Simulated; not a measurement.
Level of theory: DFT PBE, scalar-relativistic, plane waves, PAW. Cutoff 420 eV, Γ-centred meshes of about 0.25 Å⁻¹ or finer for metals and 0.3 Å⁻¹ for insulators (2π included), Gaussian smearing. No spin polarisation.

All energies are static (0 K, no zero-point motion).

Compare these two cells of Al₃Cl, each relaxed at this level.

A.

```yaml
crystal:
  lattice:
    - [-1.43993, 2.38776, 5.73967]
    - [1.43993, -2.38776, 5.73967]
    - [1.43993, 2.38776, -5.73967]
  atoms:
    - { symbol: Al, position: [0.21298, 0.71298, 0.50000] }
    - { symbol: Al, position: [0.78702, 0.28702, 0.50000] }
    - { symbol: Al, position: [0.00000, 0.00000, 0.00000] }
    - { symbol: Cl, position: [0.50000, 0.00000, 0.50000] }
```

B.

```yaml
crystal:
  lattice:
    - [0.00000, 5.16917, 7.06553]
    - [2.31645, 0.00000, 7.06553]
    - [2.31645, 5.16917, 0.00000]
  atoms:
    - { symbol: Al, position: [0.05765, 0.33649, 0.66351] }
    - { symbol: Al, position: [0.94235, 0.66351, 0.33649] }
    - { symbol: Al, position: [0.66351, 0.94235, 0.05765] }
    - { symbol: Al, position: [0.33649, 0.05765, 0.94235] }
    - { symbol: Al, position: [0.63096, 0.63096, 0.36904] }
    - { symbol: Al, position: [0.36904, 0.36904, 0.63096] }
    - { symbol: Cl, position: [0.64519, 0.35481, 0.64519] }
    - { symbol: Cl, position: [0.35481, 0.64519, 0.35481] }
```

Question: Which form is favoured at zero pressure, and by what margin per atom?

Answer: A is lower, by 7 meV/atom. A has space group Immm (No. 71), 19.7 Å³/atom and no gap on its mesh; B has space group Fmmm (No. 69), 21.2 Å³/atom and no gap. The denser one is the lower, and pressure would at first widen the difference. In A, Al on a site of symmetry mm2 is surrounded by 8 Al at 2.84–2.91 Å; Al on a site of symmetry mmm is surrounded by 2 Cl at 2.39 Å and 6 Al at 2.84–2.88 Å; Cl has 2 Al at 2.39 Å. In B, Al on a site of symmetry m is surrounded by 7 Al at 2.73–2.88 Å; around Al on a site of symmetry mm2 lie 2 Cl at 2.38 Å and 6 Al at 2.83–2.88 Å; Cl is surrounded by 2 Al at 2.38 Å. Both come from trial cells of a structure search, whose lowest cell (P-3m1, 19.8 Å³/atom) lies 122 meV/atom below the lower of the two.

The k mesh leaves some 4 meV/atom of noise in the energy of each metallic cell. Cells relaxed within their symmetry can be saddle points. Some structure types and database cells were kept out of the candidates from the start, so a known form may be missing.

The 7 meV/atom preference for A is too small to settle the order of the two forms. The near-degeneracy is plausible because both combine an extended Al–Al network with chlorine bridging two Al atoms, in straight Al–Cl chains in A and in four-membered Al₂Cl₂ rings in B. Chlorine needs only one electron per formula unit to fill its 3p shell, so most of the Al 3s and 3p electrons stay in metal–metal bonding, consistent with the absence of a gap in either cell.

Neither arrangement suits chloride well. The coordinates place Cl atoms much closer together than normal non-bonded contacts, along the short axis in A and across the ring in B. The resulting closed-shell repulsion probably contributes to the 122 meV/atom by which even A lies above the best cell of the search. Nor does a ranking at fixed composition show that Al₃Cl would form at all: aluminium subchlorides tend to disproportionate into the metal and AlCl₃, and that reaction was not evaluated here.

Timing: 3 of the runs behind this (PBE cell relaxation; inputs of 4 to 8 atoms) took 18 to 86 s of wall time each, on one thread of AMD EPYC 9R45 (Zen 5). Launch command: `dft run input.yaml --threads 1 --pin off --max-ram 2560MiB --backend cpu --events-out ev --progress --plain --runs-dir out`. The hosts were shared, and the program was a development build.
